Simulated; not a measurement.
# Strain and the gap of K2IF (ordering on rocksalt)

K2IF, ordered on the rocksalt lattice (R-3m) with 4 atoms a cell, relaxed with r2SCAN in a plane-wave code. Space group R-3m (No. 166), trigonal; conventional cell a = 4.337 Å, c = 21.918 Å, 29.76 Å³ an atom. F is surrounded by 6 K at 2.84 Å; I is surrounded by 6 K at 3.41 Å; K is surrounded by 3 F at 2.84 Å and 3 I at 3.41 Å.

The axes x, y and z are those of this cell:
```xyz
4
Lattice="2.1687 1.2521 7.3061 -2.1687 1.2521 7.3061 0.0000 -2.5042 7.3061" Properties=species:S:1:pos:R:3 pbc="T T T"
F     2.1687    1.2521    7.3061
I     0.0000    0.0000   10.9592
K     0.0000    0.0000    5.9727
K     0.0000    0.0000   15.9456
```

Unstrained: The PBE gap is direct at Γ: 3.096 eV. The r2SCAN gap is direct at Γ: 3.628 eV. Meshes: PBE 8×8×8, r2SCAN 8×8×8. Strains are changes of length per length, and xy shears are angles. After each strain the atoms were relaxed again with r2SCAN within the symmetry that the strain leaves, so tilts or polar shifts that break it weren't tested; points keep the names that they have in the unstrained zone. Note: simulated data, non-magnetic, for a generated structure that need not be the stable one.

Changes of the least gap in eV (an overlap counts as a negative gap):
```csv
strain,volume change (%),space group,PBE,r2SCAN,"energy rise, r2SCAN (meV/atom)"
"xy shear, engineering strain (angle) +2.62 %",0.0,P-1,-0.053,-0.055,0.4
```

Xy shear, engineering strain (angle) +2.62 %. r2SCAN: the gap goes from 3.628 to 3.573 eV (-0.055 eV). Stress change with r2SCAN, compression positive: xx +0.04, yy +0.02, zz +0.01, xy -0.17 GPa.

Spin-orbit coupling is left out, which matters wherever the heavy atoms make up the band edges.

Wall times with 4 atoms in the input: PBE band structure, 12 s on 2 threads; PBE relaxation, 36 s on 2 threads; PBE single point, 38 s on 4 threads; r2SCAN single point (2 runs), 17 to 61 s each on 2 to 4 threads; r2SCAN relaxation, 40 s on 2 threads. The processor wasn't recorded. Launch command of the longest: `dft run input.yaml --threads 4 --pin off --max-ram 3686MiB --backend cpu --events-out ev --progress --plain --runs-dir out`. Each time covers all that its run computed. The program was a development build.
